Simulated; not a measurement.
# From a trial cell to the properties of RaPtSb (space group P-6m2, from a cell of BaSbPt)

Method: PBEsol, scalar-relativistic; no spin polarisation; PAW, 600 eV, Γ-centred 8×8×6 mesh, 0.05 eV Gaussian smearing; PAW files: the program's generated set soft_2.

This is a trial structure made by placing the elements on a prototype's sites, so it needn't be the stable form.

Starting cell:

```
Ra Pt Sb
1.0
     4.87194    0.00000    0.00000
    -2.43597    4.21922    0.00000
     0.00000    0.00000    5.31819
Ra Pt Sb
1 1 1
Direct
  0.00000 0.00000 0.00000
  0.33333 0.66667 0.50000
  0.66667 0.33333 0.50000
```

The first steps of the search for zero pressure:

```tsv
run	level	k-mesh	kind	V (Å³/atom)	P (GPa)	gap on the mesh (eV)
1	PBEsol	4×4×4	fixed cell	36.44	-8.0	metal
2	PBEsol	4×4×4	shape and atoms relaxed, volume fixed	36.44	-7.2	metal
```

**Question.** At which volume does PBEsol reach zero pressure?

**Answer.** 30.32 Å³/atom, about 16.8 % under the start.

The steps that followed:

```tsv
run	level	k-mesh	kind	V (Å³/atom)	P (GPa)	E − E(final) (meV/atom)	gap on the mesh (eV)
3	PBEsol	4×4×4	shape and atoms relaxed, volume fixed	34.69	-5.8	–	metal
4	PBEsol	4×4×4	shape and atoms relaxed, volume fixed	32.96	-3.9	–	metal
5	PBEsol	4×4×4	shape and atoms relaxed, volume fixed	31.31	-1.5	–	metal
6	PBEsol	4×4×4	shape and atoms relaxed, volume fixed	30.51	0.1	–	metal
7	PBEsol	8×8×6	shape and atoms relaxed, volume fixed	30.51	-0.4	0.3	metal
8	PBEsol	8×8×6	shape and atoms relaxed, volume fixed	30.42	-0.2	0.1	metal
9	PBEsol	8×8×6	shape and atoms relaxed, volume fixed	30.32	0.0	0.0	metal
```

Cell and atoms are those of this level's equilibrium.

The final structure (symmetry read at 0.01 Å). Symmetry: P-6m2, No. 187, hexagonal system. The conventional cell has a = 4.554 Å, b = 4.554 Å, c = 5.065 Å, α = 90.00°, β = 90.00°, γ = 120.00°. Around Ra (site symmetry -6m2) lie 6 Pt at 3.65 Å and 6 Sb at 3.65 Å. Pt (site symmetry -6m2) is surrounded by 3 Sb at 2.63 Å. Sb (site symmetry -6m2) is surrounded by 3 Pt at 2.63 Å. (Neighbours are counted to 15 % beyond the shortest distance.)

At the final geometry the gap, band path included, is zero (metallic). The equation of state gives B0 = 60 GPa and B0′ = 3.9. Against the elements' standard states, run alike and uncorrected, the formation energy is -0.82 eV/atom. The runs in the table took roughly 8 core-minutes.

**Why it comes out so.**

With 53 valence electrons in the calculation's cell and no magnetic order, the bands, two electrons each, can't all be full or empty: band theory demands a metal. (Only strong correlation, outside this picture, could make a Mott insulator of it.)

Scalar-relativistic only: spin–orbit splittings of the heavy atoms' levels are missing. Spin polarisation wasn't tried.
